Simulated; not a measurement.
# MoCl4 (element-swapped structure): how the settings move a single-point run, part 2 of 2

Aim: see which settings change the result for MoCl4 (element-swapped structure), by how much, and at what cost.

Reference level DFT r2SCAN, plane waves, PAW, scalar-relativistic, no spin polarisation.

### 5 Changed: symmetry.detect false, ecutwfc 250 eV, tolerance left out

Input file input.yaml:

```yaml
crystal:
  lattice:
    - [0.0, 6.737652, 0.0]
    - [5.916205, -3.368826, 0.0]
    - [-0.546003, 3.368826, -6.063509]
  atoms:
    - { symbol: Cl, position: [0.1871, 0.2105, 0.8363] }
    - { symbol: Cl, position: [0.8129, 0.7895, 0.1637] }
    - { symbol: Cl, position: [0.2871, 0.7597, 0.1855] }
    - { symbol: Cl, position: [0.7129, 0.2403, 0.8145] }
    - { symbol: Cl, position: [0.2792, 0.7443, 0.6983] }
    - { symbol: Cl, position: [0.2332, 0.2557, 0.3017] }
    - { symbol: Cl, position: [0.7208, 0.2557, 0.3017] }
    - { symbol: Cl, position: [0.7668, 0.7443, 0.6983] }
    - { symbol: Mo, position: [0.27974, 0.0, 0.0] }
    - { symbol: Mo, position: [0.72026, 0.0, 0.0] }
  symmetry: { detect: false }
kpoints:
  mp_grid: { grid: [4, 4, 4], shift: [0, 0, 0] }
magnetization:
  spin_polarized: false
scf:
  occupations: { method: cold, width: 0.1084 }
hamiltonian:
  pseudopotentials: { kind: paw }
  xc: r2scan
basis:
  ecutwfc: "250 eV"
output:
  forces: true
  stress: true
  eigenvalues: true
```

Command:

```bash
$ dft run input.yaml --threads 1 --pin off --max-ram 2560MiB --backend cpu --events-out ev --progress --plain --runs-dir out
```

The program printed:

```text
Warning: basis.ecutwfc = 250 eV is below the records' recommended 500 eV, and the density's cutoff is lower with it unless basis.ecutrho_ratio is high enough to keep the records' density cutoff: compare with a run at a higher cutoff
Warning: RAYON_NUM_THREADS=1 ignored (pool sized by the plan → 1); use --threads N
[... 10 set-up lines as earlier in the session ...]
Crystal: 10 atoms, lattice volume = 241.700 Å³
Basis set: ecut = 250 eV, 2175 PW (Γ), exchange–correlation on 144×144×144 points (64 copies of the dense FFT grid, shifted against one another)
Bands: 52, of which v1, the nominal top of the filled ones, is band 42 counted from 1 (41 counted from 0)
Symmetry: 1 space group operations
k-points: 36 of 64 (time reversal used)
[... 10 set-up lines as earlier in the session ...]
SCF iter   1: F=—  HF=-18612.156675 eV  |F-HF|=—  |Δ(HF+E_count)|=         —  Δρ=2.14e-2  dr2=1.18e0  dr2_τ=2.48e-1  ethr=1.77e-3  ⟨swp⟩=7.8  Hψ=7633  notcnv=0
preconditioner: auto → LDOS  [metal: Δε(μ)=0.049 eV  Ē_g=9.718 eV  σ=0.108 eV  W_gap=0.29  n_scr=50 (ndim 8)  ℏωp=19.7 eV  f_vac=0.054  D(μ)=5.04/eV (n_scr^D=30)  β→1.0]
SCF iter   2: F=—  HF=-18612.077789 eV  |F-HF|=—  |Δ(HF+E_count)|=   7.89e-2  S|Δr|=    0.00e0  Δρ=1.21e-2  dr2=2.25e-1  dr2_τ=6.17e-2  ethr=1.41e-3  ⟨swp⟩=2.8  Hψ=3936  notcnv=0  defer=72
SCF iter   3: F=—  HF=-18612.051015 eV  |F-HF|=—  |Δ(HF+E_count)|=   2.68e-2  S|Δr|=    0.00e0  Δρ=5.86e-3  dr2=7.81e-2  dr2_τ=4.12e-3  ethr=2.68e-4  ⟨swp⟩=2.0  Hψ=3600  notcnv=0  defer=72
SCF iter   4: F=—  HF=-18612.043557 eV  |F-HF|=—  |Δ(HF+E_count)|=   7.46e-3  S|Δr|=    0.00e0  Δρ=2.61e-3  dr2=2.34e-2  dr2_τ=2.88e-4  ethr=9.30e-5  ⟨swp⟩=1.0  Hψ=1830  notcnv=0  defer=72
SCF iter   5: F=—  HF=-18612.041018 eV  |F-HF|=—  |Δ(HF+E_count)|=   2.54e-3  S|Δr|=    0.00e0  Δρ=6.75e-4  dr2=1.65e-3  dr2_τ=3.27e-5  ethr=2.78e-5  ⟨swp⟩=2.0  Hψ=1878  notcnv=0  defer=72
SCF iter   6: F=—  HF=-18612.040904 eV  |F-HF|=—  |Δ(HF+E_count)|=   1.14e-4  S|Δr|=    0.00e0  Δρ=2.33e-4  dr2=1.50e-4  dr2_τ=8.89e-6  ethr=1.96e-6  ⟨swp⟩=2.0  Hψ=2512  notcnv=0  defer=72
SCF iter   7: F=—  HF=-18612.040900 eV  |F-HF|=—  |Δ(HF+E_count)|=   3.71e-6  S|Δr|=    0.00e0  Δρ=6.76e-5  dr2=6.62e-6  dr2_τ=3.75e-7  ethr=1.78e-7  ⟨swp⟩=2.0  Hψ=2633  notcnv=0  defer=72
SCF iter   8: F=—  HF=-18612.040895 eV  |F-HF|=—  |Δ(HF+E_count)|=   4.66e-6  S|Δr|=    0.00e0  Δρ=1.91e-5  dr2=8.33e-7  dr2_τ=7.00e-8  ethr=7.88e-9  ⟨swp⟩=2.0  Hψ=3152  notcnv=0  defer=72
SCF iter   9: F=—  HF=-18612.040896 eV  |F-HF|=—  |Δ(HF+E_count)|=   1.91e-7  S|Δr|=    0.00e0  Δρ=6.52e-6  dr2=1.02e-7  dr2_τ=4.79e-9  ethr=9.91e-10  ⟨swp⟩=2.0  Hψ=2737  notcnv=0  defer=72
SCF iter  10: F=-18612.040896 eV  HF=-18612.040896 eV  |F-HF|=4.99e-9  |Δ(HF+E_count)|=   4.16e-8  S|Δr|=    0.00e0  Δρ=2.16e-6  dr2=9.26e-9  dr2_τ=5.91e-10  ethr=1.19e-10  ⟨swp⟩=12.6  Hψ=7152  notcnv=0
SCF 1 converged in 10 iterations: F = -18612.040896 eV  dr2 = 9.26e-9
SCF converged after 10 iterations
Stability not checked: this state was not tested for a lower state beside it, because cold or Methfessel-Paxton smearing, or corrected tetrahedra, fill the levels in a way that the test cannot read (fill_not_monotonic; see scf.lower_state_search)
Free energy (F): -18612.040896 eV
Harris-Foulkes:  -18612.040896 eV  (|F-HF|=4.99e-9)
Internal energy: -18612.036202 eV  (E = F + TS)
E sigma→0 (E₀):  -18612.039331 eV
Entropy (-TS):   -0.004694 eV (-0.469 meV/atom)
Fermi energy:    4.954053 eV
Step filling:    the computed levels leave a gap of 0.0057 eV = 0.1 smearing widths at the electron count; against every level under it full and every level over it empty, smearing changes F+E_penalty+E_count by -3.354 meV and its σ→0 estimate by -1.790 meV
--- Per-component energies (eV) ---
  E_band       = -761.332050
  E_kinetic    = 2154.717411
  E_local      = -6091.530548  (includes V_loc(G=0)·N_el)
  E_nonlocal   = 505.517923
  E_hartree    = 2202.506824
  E_xc         = -1182.631591
  E_vxc        = -1578.219903  (∫ρ·V_xc dr)
  E_paw        = -11762.430442  (= ΣΔE_a)
  E_vpaw       = -245.814735  (= ΣTr[D̂ρ^β])
  E_aug_tail   = 0.004164  (compensation charges beyond the density's cutoff)
  E_vtau       = 88.982194  (kinetic-family band-sum trace: ∫τ·v_τ [+ j·A + Jᵃ·Aᵃ] dr)
  E_ewald      = -4436.656282
  E_core_change = -1.533662  (= ΣΔE_core)
  E_smearing   = -0.004694  (= −TS)
  E_closure    = -0.000000  (closes the sum)
  Σ components = -18612.040896   (vs F -18612.040896, Δ=0.00e0)
--- Forces (eV/Å), atoms counted from 1 ---
  atom   1  Cl    -0.23841904    -0.00000007    -0.19857973
  atom   2  Cl     0.23841874     0.00000001     0.19857960
  atom   3  Cl     0.18733549    -0.00000007     0.13433542
  atom   4  Cl    -0.18733541     0.00000006    -0.13433546
  atom   5  Cl    -0.03182008     0.19513435     0.03446153
  atom   6  Cl     0.03182008     0.19513442    -0.03446144
  atom   7  Cl     0.03182011    -0.19513445    -0.03446142
  atom   8  Cl    -0.03181999    -0.19513432     0.03446154
  atom   9  Mo     0.00000011     1.51216775    -0.00000004
  atom  10  Mo    -0.00000014    -1.51216765    -0.00000001
  max |Σ_I F_I| component: 1.17e-7 eV/Å
--- Stress (GPa, compression-positive) ---
       -0.259101       0.000000      -0.778588
        0.000000      -4.485683       0.000000
       -0.778588       0.000000       0.216242
  P = ⅓ Tr σ = -1.5095 GPa (-15.095 kbar)
--- Band table (eV; the first three rows and the last of 36) ---
  k-point 0: bands = ["-59.7493", "-59.7260", "-33.1008", "-33.0560", "-33.0044", "-32.9772", "-32.8846", "-32.6251", "-12.3692", "-11.9917", "-11.3942", "-11.2311", "-11.0036", "-10.9185", "-10.7793", "-10.4840", "-1.6416", "-1.4925", "-0.9119", "-0.9087", "-0.7137", "-0.6716", "-0.5346", "-0.4909", "-0.3220", "-0.0415", "0.4893", "0.8763", "1.2759", "1.3309", "1.7293", "1.7409", "1.8346", "2.2707", "2.3335", "2.3675", "2.5503", "2.7303", "2.8824", "3.1964", "3.2530", "4.6096", "4.9926", "5.1092", "5.7357", "5.7894", "6.9617", "7.4684", "7.8611", "8.0256", "10.7101", "11.5540"]
  k-point 1: bands = ["-59.7493", "-59.7260", "-33.0989", "-33.0532", "-33.0037", "-32.9793", "-32.8853", "-32.6211", "-12.3310", "-11.9974", "-11.3908", "-11.2432", "-11.0029", "-10.9019", "-10.8282", "-10.5072", "-1.6104", "-1.3700", "-0.9139", "-0.7611", "-0.7022", "-0.6356", "-0.4580", "-0.2717", "-0.1675", "-0.0419", "0.4929", "0.9573", "1.1689", "1.3071", "1.5104", "1.5263", "1.8204", "1.8994", "2.2805", "2.2826", "2.3874", "2.5644", "2.7206", "3.1966", "3.2797", "4.6945", "4.9752", "5.2400", "5.7105", "5.8165", "6.9692", "7.4667", "7.8345", "7.9916", "11.3207", "11.9652"]
  k-point 2: bands = ["-59.7493", "-59.7260", "-33.0996", "-33.0540", "-33.0047", "-32.9810", "-32.8839", "-32.6228", "-12.2886", "-12.0052", "-11.3790", "-11.2628", "-11.0150", "-10.8831", "-10.8668", "-10.5325", "-1.6010", "-1.3072", "-0.9263", "-0.5480", "-0.5295", "-0.5167", "-0.2696", "-0.1282", "-0.0504", "-0.0175", "0.3451", "1.0324", "1.2192", "1.2227", "1.2504", "1.3203", "1.3385", "1.9171", "1.9762", "2.2235", "2.4165", "2.4786", "2.4975", "3.1998", "3.2845", "4.7652", "4.9476", "5.3400", "5.6745", "5.8302", "6.9745", "7.4766", "7.8181", "7.9683", "12.2624", "12.3944"]
  k-point 35: bands = ["-59.7484", "-59.7269", "-33.0943", "-33.0570", "-32.9983", "-32.9825", "-32.8648", "-32.6441", "-12.1268", "-12.0149", "-11.5797", "-11.2692", "-11.0607", "-10.9198", "-10.6711", "-10.6104", "-1.3112", "-0.9831", "-0.8556", "-0.8010", "-0.5340", "-0.3336", "-0.2915", "-0.2469", "-0.1880", "0.0651", "0.3168", "0.3785", "0.5764", "1.1921", "1.3923", "1.7282", "1.7809", "1.9442", "2.2569", "2.2852", "2.3928", "2.4086", "2.5528", "2.8024", "3.3178", "4.8536", "5.1871", "5.2001", "5.5765", "5.7239", "6.3009", "7.2832", "7.9173", "8.0354", "12.4988", "12.8563"]
```

It took 20 s on 1 thread of Intel Xeon 6975P-C (Granite Rapids), shared host; peak memory 0.61 GiB.

Changing the use of symmetry and cutoff moves the energy by +174.4 meV/atom, and the largest force goes from 1.37 to 1.51 eV/Å. The lower cutoff gives the higher energy: the smaller basis describes the state less well. The log warns that the cutoff is under what these potentials recommend, so the shift is basis error. These settings are too coarse to quote as the system's properties.

### 6 Variant: symmetry.detect false, xc revpbe, tolerance left out

Input file input.yaml:

```yaml
crystal:
  lattice:
    - [0.0, 6.737652, 0.0]
    - [5.916205, -3.368826, 0.0]
    - [-0.546003, 3.368826, -6.063509]
  atoms:
    - { symbol: Cl, position: [0.1871, 0.2105, 0.8363] }
    - { symbol: Cl, position: [0.8129, 0.7895, 0.1637] }
    - { symbol: Cl, position: [0.2871, 0.7597, 0.1855] }
    - { symbol: Cl, position: [0.7129, 0.2403, 0.8145] }
    - { symbol: Cl, position: [0.2792, 0.7443, 0.6983] }
    - { symbol: Cl, position: [0.2332, 0.2557, 0.3017] }
    - { symbol: Cl, position: [0.7208, 0.2557, 0.3017] }
    - { symbol: Cl, position: [0.7668, 0.7443, 0.6983] }
    - { symbol: Mo, position: [0.27974, 0.0, 0.0] }
    - { symbol: Mo, position: [0.72026, 0.0, 0.0] }
  symmetry: { detect: false }
kpoints:
  mp_grid: { grid: [4, 4, 4], shift: [0, 0, 0] }
magnetization:
  spin_polarized: false
scf:
  occupations: { method: cold, width: 0.1084 }
hamiltonian:
  pseudopotentials: { kind: paw }
  xc: revpbe
basis:
  ecutwfc: 500
output:
  forces: true
  stress: true
  eigenvalues: true
```

Command:

```bash
$ dft run input.yaml --threads 1 --pin off --max-ram 2560MiB --backend cpu --events-out ev --progress --plain --runs-dir out
```

The program printed:

```text
Warning: RAYON_NUM_THREADS=1 ignored (pool sized by the plan → 1); use --threads N
[... 2 set-up lines as earlier in the session ...]
Pseudopotential: Cl, paw, valence charge 7, recommended cutoff 420 eV (normal), Cl.paw
Pseudopotential: Mo, paw, valence charge 14, recommended cutoff 420 eV (normal), Mo.paw
Functional definition: revPBE
  parameter kappa = 1.245
  parameter beta = 0.06672455060314922
  exchange = pbe_x(kappa = kappa, mu = beta*pi^2/3)
  correlation = pbe_c(beta = beta)
Crystal: 10 atoms, lattice volume = 241.700 Å³
Basis set: ecut = 500 eV, 6147 PW (Γ), exchange–correlation on 100×100×108 points (8 copies of the dense FFT grid, shifted against one another)
Bands: 52, of which v1, the nominal top of the filled ones, is band 42 counted from 1 (41 counted from 0)
[... 1 set-up line as earlier in the session ...]
k-points: 36 of 64 (time reversal used)
[... 3 set-up lines as earlier in the session ...]
PAW frozen core: Cl, regenerated for the run's functional, and the local potential with it (the file was generated under x = pbe(κ = 0.804, μ = 0.2195149727645171), c = pbe(β = 0.06672455060314922))
PAW frozen core: Mo, regenerated for the run's functional, and the local potential with it (the file was generated under x = pbe(κ = 0.804, μ = 0.2195149727645171), c = pbe(β = 0.06672455060314922))
PAW one-centre angular grid: Cl, 110 points (default); XC on 64 Gauss nodes
PAW one-centre angular grid: Mo, 590 points (default); XC on 64 Gauss nodes
[... 2 set-up lines as earlier in the session ...]
Functional: x = revpbe(κ = 1.245, μ = 0.2195149727645171), c = pbe(β = 0.06672455060314922)
SCF iter   1: F=—  HF=-18587.734528 eV  |F-HF|=—  |Δ(HF+E_count)|=         —  Δρ=1.34e-2  dr2=2.15e-1  ethr=1.77e-3  ⟨swp⟩=8.2  Hψ=7749  notcnv=0
preconditioner: auto → LDOS  [metal: Δε(μ)=0.013 eV  Ē_g=9.043 eV  σ=0.108 eV  W_gap=0.08  n_scr=50 (ndim 8)  ℏωp=19.7 eV  f_vac=0.053  D(μ)=7.33/eV (n_scr^D=54)  β→1.0]
SCF iter   2: F=—  HF=-18587.745104 eV  |F-HF|=—  |Δ(HF+E_count)|=   1.06e-2  S|Δr|=    0.00e0  Δρ=1.48e-2  dr2=2.88e-1  ethr=2.56e-4  ⟨swp⟩=2.0  Hψ=3960  notcnv=0  defer=72
SCF iter   3: F=—  HF=-18587.691542 eV  |F-HF|=—  |Δ(HF+E_count)|=   5.36e-2  S|Δr|=    0.00e0  Δρ=2.67e-3  dr2=1.12e-2  ethr=2.56e-4  ⟨swp⟩=2.0  Hψ=3444  notcnv=0  defer=72
SCF iter   4: F=—  HF=-18587.689733 eV  |F-HF|=—  |Δ(HF+E_count)|=   1.81e-3  S|Δr|=    0.00e0  Δρ=6.28e-4  dr2=8.62e-4  ethr=1.34e-5  ⟨swp⟩=2.2  Hψ=3288  notcnv=0  defer=72
SCF iter   5: F=—  HF=-18587.689748 eV  |F-HF|=—  |Δ(HF+E_count)|=   1.54e-5  S|Δr|=    0.00e0  Δρ=2.54e-4  dr2=3.05e-4  ethr=1.03e-6  ⟨swp⟩=2.1  Hψ=2703  notcnv=0  defer=72
SCF iter   6: F=—  HF=-18587.689730 eV  |F-HF|=—  |Δ(HF+E_count)|=   1.84e-5  S|Δr|=    0.00e0  Δρ=1.31e-4  dr2=5.99e-5  ethr=3.63e-7  ⟨swp⟩=2.0  Hψ=2436  notcnv=0  defer=72
SCF iter   7: F=—  HF=-18587.689579 eV  |F-HF|=—  |Δ(HF+E_count)|=   1.51e-4  S|Δr|=    0.00e0  Δρ=6.39e-5  dr2=2.22e-5  ethr=7.13e-8  ⟨swp⟩=2.5  Hψ=2777  notcnv=0  defer=72
SCF iter   8: F=—  HF=-18587.689577 eV  |F-HF|=—  |Δ(HF+E_count)|=   1.67e-6  S|Δr|=    0.00e0  Δρ=4.23e-5  dr2=8.60e-6  ethr=2.65e-8  ⟨swp⟩=2.1  Hψ=2738  notcnv=0  defer=72
SCF iter   9: F=—  HF=-18587.689576 eV  |F-HF|=—  |Δ(HF+E_count)|=   1.01e-6  S|Δr|=    0.00e0  Δρ=1.56e-5  dr2=1.08e-6  ethr=1.02e-8  ⟨swp⟩=2.7  Hψ=2763  notcnv=0  defer=72
SCF iter  10: F=-18587.689576 eV  HF=-18587.689576 eV  |F-HF|=1.27e-8  |Δ(HF+E_count)|=   1.57e-7  S|Δr|=    0.00e0  Δρ=4.31e-6  dr2=6.04e-8  ethr=1.19e-10  ⟨swp⟩=11.1  Hψ=8963  notcnv=0
SCF 1 converged in 10 iterations: F = -18587.689576 eV  dr2 = 6.04e-8
SCF converged after 10 iterations
Stability not checked: this state was not tested for a lower state beside it, because cold or Methfessel-Paxton smearing, or corrected tetrahedra, fill the levels in a way that the test cannot read (fill_not_monotonic; see scf.lower_state_search)
Free energy (F): -18587.689576 eV
Harris-Foulkes:  -18587.689576 eV  (|F-HF|=1.27e-8)
Internal energy: -18587.672580 eV  (E = F + TS)
E sigma→0 (E₀):  -18587.683911 eV
Entropy (-TS):   -0.016996 eV (-1.700 meV/atom)
Fermi energy:    5.220267 eV
Step filling:    the computed levels leave a gap of 0.0009 eV = 0.0 smearing widths at the electron count; against every level under it full and every level over it empty, smearing changes F+E_penalty+E_count by -8.829 meV and its σ→0 estimate by -3.164 meV
--- Per-component energies (eV) ---
  E_band       = -687.881734
  E_kinetic    = 2161.513309
  E_local      = -6116.845296  (includes V_loc(G=0)·N_el)
  E_nonlocal   = 507.204107
  E_hartree    = 2221.219316
  E_xc         = -1220.716810
  E_vxc        = -1426.807236  (∫ρ·V_xc dr)
  E_paw        = -11703.010842  (= ΣΔE_a)
  E_vpaw       = -255.375699  (= ΣTr[D̂ρ^β])
  E_aug_tail   = 0.000296  (compensation charges beyond the density's cutoff)
  E_ewald      = -4436.656282
  E_core_change = -0.380380  (= ΣΔE_core)
  E_smearing   = -0.016996  (= −TS)
  E_closure    = 0.000000  (closes the sum)
  Σ components = -18587.689576   (vs F -18587.689576, Δ=0.00e0)
--- Forces (eV/Å), atoms counted from 1 ---
  atom   1  Cl    -0.20540368    -0.00001179    -0.16879470
  atom   2  Cl     0.20540374     0.00001187     0.16879481
  atom   3  Cl     0.18461824    -0.00000505     0.12735763
  atom   4  Cl    -0.18461825     0.00000499    -0.12735757
  atom   5  Cl    -0.11901467     0.14085782     0.15311211
  atom   6  Cl     0.11901753     0.14085763    -0.15311376
  atom   7  Cl     0.11901440    -0.14085789    -0.15311164
  atom   8  Cl    -0.11901759    -0.14085760     0.15311392
  atom   9  Mo    -0.00003368     1.15912890    -0.00002064
  atom  10  Mo     0.00003397    -1.15912897     0.00002008
  max |Σ_I F_I| component: 2.41e-7 eV/Å
--- Stress (GPa, compression-positive) ---
        2.516785      -0.000003      -1.123974
       -0.000003      -1.133050       0.000001
       -1.123974       0.000001       3.169602
  P = ⅓ Tr σ = 1.5178 GPa (15.178 kbar)
--- Band table (eV; the first three rows and the last of 36) ---
  k-point 0: bands = ["-57.1395", "-57.1179", "-31.3048", "-31.2635", "-31.2505", "-31.2272", "-31.1649", "-30.9141", "-11.2983", "-10.9367", "-10.3624", "-10.2092", "-9.9799", "-9.8932", "-9.7651", "-9.4823", "-1.0484", "-0.9231", "-0.3650", "-0.3475", "-0.1504", "-0.1420", "0.0167", "0.0831", "0.1992", "0.4806", "0.9979", "1.3797", "1.7729", "1.7820", "2.2026", "2.2097", "2.3037", "2.7271", "2.7901", "2.8265", "3.0022", "3.1711", "3.3132", "3.6116", "3.6806", "4.9181", "5.2269", "5.3355", "6.0144", "6.0875", "7.0799", "7.5541", "7.9985", "8.1667", "10.6180", "11.5362"]
  k-point 1: bands = ["-57.1395", "-57.1179", "-31.3048", "-31.2635", "-31.2505", "-31.2272", "-31.1649", "-30.9141", "-11.2620", "-10.9420", "-10.3595", "-10.2207", "-9.9791", "-9.8773", "-9.8119", "-9.5046", "-1.0142", "-0.8089", "-0.3707", "-0.2080", "-0.1313", "-0.0992", "0.0766", "0.2816", "0.3442", "0.4802", "1.0028", "1.4558", "1.6290", "1.8055", "1.9919", "2.0035", "2.2888", "2.3753", "2.7283", "2.7388", "2.8492", "3.0110", "3.1568", "3.6104", "3.6929", "5.0018", "5.2144", "5.4699", "5.9846", "6.1060", "7.0842", "7.5558", "7.9637", "8.1262", "11.2065", "12.0152"]
  k-point 2: bands = ["-57.1395", "-57.1179", "-31.3048", "-31.2635", "-31.2506", "-31.2272", "-31.1649", "-30.9141", "-11.2217", "-10.9495", "-10.3493", "-10.2385", "-9.9895", "-9.8593", "-9.8497", "-9.5290", "-0.9999", "-0.7486", "-0.3862", "0.0038", "0.0140", "0.0180", "0.2519", "0.4130", "0.4711", "0.4875", "0.8636", "1.4999", "1.7034", "1.7173", "1.7437", "1.8295", "1.8366", "2.3828", "2.4442", "2.6713", "2.8764", "2.9288", "2.9413", "3.6124", "3.6959", "5.0739", "5.1960", "5.5684", "5.9548", "6.1198", "7.0924", "7.5661", "7.9428", "8.0977", "12.0739", "12.4279"]
  k-point 35: bands = ["-57.1387", "-57.1188", "-31.3008", "-31.2675", "-31.2491", "-31.2287", "-31.1429", "-30.9371", "-11.0652", "-10.9587", "-10.5451", "-10.2427", "-10.0322", "-9.8968", "-9.6617", "-9.6032", "-0.7461", "-0.4394", "-0.2761", "-0.2195", "0.0200", "0.2032", "0.2195", "0.2887", "0.3264", "0.5961", "0.8158", "0.8784", "1.0756", "1.6711", "1.8783", "2.2083", "2.2540", "2.4170", "2.7137", "2.7380", "2.8461", "2.8588", "2.9943", "3.2332", "3.7346", "5.1380", "5.4234", "5.4499", "5.8464", "6.0196", "6.4329", "7.4024", "8.0672", "8.1523", "12.2892", "12.7376"]
```

Run time: 28 s. Hardware: 1 thread of Intel Xeon 6975P-C (Granite Rapids), shared host; peak memory 0.76 GiB.

Total energies don't compare across a change of functional; the pressure goes from -1.6 to 1.5 GPa and the largest force goes from 1.37 to 1.16 eV/Å. At this fixed cell a higher pressure means that this functional prefers a larger volume than the reference.

### 7 Comparison

What follows sums up all 2 parts.

```csv
run,ending,energy change,pressure (GPa),gap (eV),force (eV/Å),cycles,time
reference,converged,0,-1.6,0.00,1.37,9,26 s
"1: mp_grid.grid [2, 2, 2]",converged,+2.0 meV/atom,-1.6,0.00,1.34,9,13 s
"2: preconditioner local_kerker, accuracy low",converged,0.0 meV/atom,-1.6,0.00,1.37,7,17 s
"3: symmetry.detect false, ecutwfc 250 eV, tolerance left out",converged,+174.4 meV/atom,-1.5,0.00,1.51,10,20 s
"4: symmetry.detect false, xc revpbe, tolerance left out",converged,not comparable,1.5,0.00,1.16,10,28 s
```

Residual by cycle in the longest SCF loop of each run; runs are numbered as in the table. The quantity is the density residual dr2, in eV.

```csv
cycle,reference,run 1,run 2,run 3,run 4
1,0.802,0.81,0.802,1.18,0.215
2,0.163,0.0762,0.0767,0.225,0.288
3,0.0657,0.0627,0.0188,0.0781,0.0112
4,0.0202,0.0175,7.0e-4,0.0234,8.6e-4
5,0.00125,0.00195,2.0e-5,0.00165,3.0e-4
6,1.2e-4,8.6e-5,8.3e-7,1.5e-4,6.0e-5
7,4.3e-6,4.2e-6,2.0e-8,6.6e-6,2.2e-5
8,5.5e-7,5.9e-7,-,8.3e-7,8.6e-6
9,6.2e-8,4.2e-8,-,1.0e-7,1.1e-6
10,-,-,-,9.3e-9,6.0e-8
```

**Reading.** Of the converged runs whose energies compare with the reference's, «symmetry.detect false, ecutwfc 250 eV, tolerance left out» moves the energy most (+174.4 meV/atom) and «preconditioner local_kerker, accuracy low» least (0.0 meV/atom). Run 3 ran under the cutoff that the potentials recommend, as the log warns, so basis error is mixed into its values. Of the variants the dearest is «symmetry.detect false, xc revpbe, tolerance left out» (28 s), the cheapest «mp_grid.grid [2, 2, 2]» (13 s), on a shared host. The reference leaves spin out although Mo can carry a moment, so its state need not be the lowest.

Caveats on the reference run: the structure is made up and not relaxed.
